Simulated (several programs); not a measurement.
# Many methods on one cell: TiS2 (1T monolayer)

TiS2 as a 1T monolayer, relaxed with r2SCAN in the unnamed code, was computed with several methods. The sheet's in-plane cell has a = 3.425 Å, b = 3.425 Å (γ = 120.0°), and its outermost atoms lie 2.80 Å apart along the normal. Ti is surrounded by 6 S at 2.42 Å; S is surrounded by 3 Ti at 2.42 Å. No spin polarisation. The prototype was imposed, so other structures may be more stable.

```cif
data_structure
_symmetry_space_group_name_H-M 'P 1'
_symmetry_Int_Tables_number 1
_cell_length_a 3.4255
_cell_length_b 3.4255
_cell_length_c 30.1132
_cell_angle_alpha 90.000
_cell_angle_beta 90.000
_cell_angle_gamma 120.000
_cell_volume 306.01
loop_
_atom_site_label
_atom_site_type_symbol
_atom_site_fract_x
_atom_site_fract_y
_atom_site_fract_z
_atom_site_occupancy
Ti1 Ti 0.00000 0.00000 0.29887 1
S1 S 0.33333 0.66667 0.34540 1
S2 S 0.66667 0.33333 0.25234 1
```
The sheet repeats along a and b alone.

Gaps and times are for a single point on this cell. Times are rough, from shared hosts (AMD EPYC 7R13 Processor; Arm Neoverse V1; NVIDIA H100 80GB HBM3), and each method has its own mesh and cell size. PM6 (MOPAC), PM7 (MOPAC), GFN1-xTB (tblite), GFN2-xTB (tblite) treat a cluster of cells at its zone centre, which samples few k points: where these miss a band edge, the gap comes out too large for that reason alone. Gaps from k meshes are read at a limited set of points (mesh, symmetry points, PBE's band edges), so each method's own least gap may be somewhat smaller. xTB and the PM methods were fitted mostly to molecules, and can miss a solid's gap by electronvolts. Minimal bases can be far off for gaps. Times of the plane-wave ladder aren't listed, since it ran on unlike processors and cards. GLLB-SC's gap includes the derivative discontinuity. d marks a direct gap, i an indirect one (no mark: not told apart).

```
                              method              kind  gap (eV)  atoms computed  processor time
                   GFN1-xTB (tblite)     tight binding      0.29         cluster               –
                   GFN2-xTB (tblite)     tight binding      0.36         cluster               –
light PBE (260 eV and a coarse mesh)  light plane-wave    0.09 i               3           2.4 s
                                 LDA         semilocal    0.03 i               3               –
                                 PBE         semilocal    0.13 i               3               –
              PBE/single zeta (GPAW)       small basis    0.36 i               3               –
                         PM7 (MOPAC)    semi-empirical      4.42         cluster               –
                                PBE0            hybrid    1.49 i               3               –
                              r2SCAN         semilocal    0.35 i               3               –
                               HSE06            hybrid    0.84 i               3               –
                      GLLB-SC (GPAW)   model potential      0.66               3               –
                         PM6 (MOPAC)    semi-empirical      3.31         cluster               –
```

Against HSE06 (0.84 eV) and with closed or daggered gaps left aside, the nearest gap at the points sampled is that of GLLB-SC (GPAW) (-0.18 eV) and the farthest that of PM7 (MOPAC) (+3.58 eV). HSE06 is only a yardstick of convenience, and nearness to it can be luck.
